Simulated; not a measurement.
# HfNiO₄: competing structures

The calculation used DFT PBE, scalar-relativistic, plane waves, PAW. Settings: cutoff 420 eV, Γ-centred meshes spaced at most about 0.3 Å⁻¹, and about 0.25 Å⁻¹ or finer for metals (2π included), Gaussian smearing. Spin is collinear in cells that carry moments; the others ran without spin or lost their moments.

Formation energies are uncorrected and refer to the elements' standard structures at the same level (O₂ as a molecule).

All energies are static (0 K, no zero-point motion). Larger cells and other orderings weren't all tried, so the list isn't exhaustive. Weakly bound directions are ill-defined at this level, which has no dispersion term (P-3m1), and this can change margins and order among such cells. Spin–orbit coupling, which can matter for Hf, is left out. Kohn–Sham gaps at this level usually fall short of measured ones. In such compounds of Ni a zero gap at this level may well be an artefact, since no Hubbard U is applied. Another magnetic order may lie lower.

Invented guesses were relaxed alike, and ends that match in structure, energy and magnetic state were merged. ΔE counts from the first row. Coordination counts O atoms around Hf and Ni (those within 1.25 times the shortest such distance or 1.15 times the sum of covalent radii, 1.27 where that leaves under three; the shortest distance is added where it exceeds 1.18 times the sum of covalent radii). The ends were matched against large subsets of the Crystallography Open Database and the Materials Project, so a missing match doesn't prove that a structure is unreported.

```csv
#,reached from,type and space group,atoms,Å³/atom,coordination,ΔE (meV/atom),gap on mesh (eV),moments,in databases
1,ZrTiS4 type (P-3m1),P-3m1 (No. 164),6,14.7,"Hf 6, Ni 6",0,0.74,none,no match
2,random cell,P6/mmm (No. 191),6,9.8,"Hf 12, Ni 12 from 2.5 Å",1396,0.00,"parallel, 1.2 μB",no match
3,ZrTaCo4 type (F-43m),F-43m (No. 216),6,9.7,"Hf 12, Ni 12 from 2.6 Å",2094,0.00,"parallel, 0.3 μB",no match
```

The lowest: Space group P-3m1 (No. 164), trigonal, a = 3.095 Å, c = 10.633 Å. Hf is surrounded by 6 O at 2.07 Å and 6 Hf at 3.09 Å; around Ni lie 6 O at 1.97 Å; O on its first site is surrounded by 3 Ni at 1.97 Å and 3 O at 2.43 Å; O on its second site has 3 Hf at 2.07 Å. Its energy over the elements is −1.822 eV/atom. A negative formation energy is needed for stability but isn't enough: competing phases decide. An observed structure of this formula, if there is one, may be missing.

```cif
data_structure
_symmetry_space_group_name_H-M 'P 1'
_symmetry_Int_Tables_number 1
_cell_length_a 3.0948
_cell_length_b 3.0948
_cell_length_c 10.6331
_cell_angle_alpha 90.000
_cell_angle_beta 90.000
_cell_angle_gamma 120.000
_cell_volume 88.20
loop_
_atom_site_label
_atom_site_type_symbol
_atom_site_fract_x
_atom_site_fract_y
_atom_site_fract_z
_atom_site_occupancy
Hf1 Hf 0.00000 0.00000 0.50000 1
Ni1 Ni 0.00000 0.00000 0.00000 1
O1 O 0.66667 0.33333 0.92239 1
O2 O 0.66667 0.33333 0.40174 1
O3 O 0.33333 0.66667 0.59826 1
O4 O 0.33333 0.66667 0.07761 1
```

The second: Space group P6/mmm (No. 191), hexagonal, a = 3.553 Å, c = 5.402 Å. Around Hf lie 12 O at 2.41 Å and 2 Ni at 2.70 Å; Ni is surrounded by 12 O at 2.50 Å and 2 Hf at 2.70 Å; O has 3 O at 2.05 Å, 3 Hf at 2.41 Å and 3 Ni at 2.50 Å. Counting O atoms around Hf and Ni, the first has Hf 6, Ni 6 and the second has Hf 12, Ni 12 from 2.5 Å. Cells relaxed within their symmetry can be saddle points.

```
Hf Ni O
1.0
     3.55303    0.00000    0.00000
    -1.77652    3.07702    0.00000
     0.00000    0.00000    5.40177
Hf Ni O
1 1 4
Direct
  0.00000 0.00000 0.50000
  0.00000 0.00000 0.00000
  0.33333 0.66667 0.26444
  0.66667 0.33333 0.26444
  0.66667 0.33333 0.73556
  0.33333 0.66667 0.73556
```

Some structure types and database cells were kept out of the candidates from the start, so a known form may be missing.
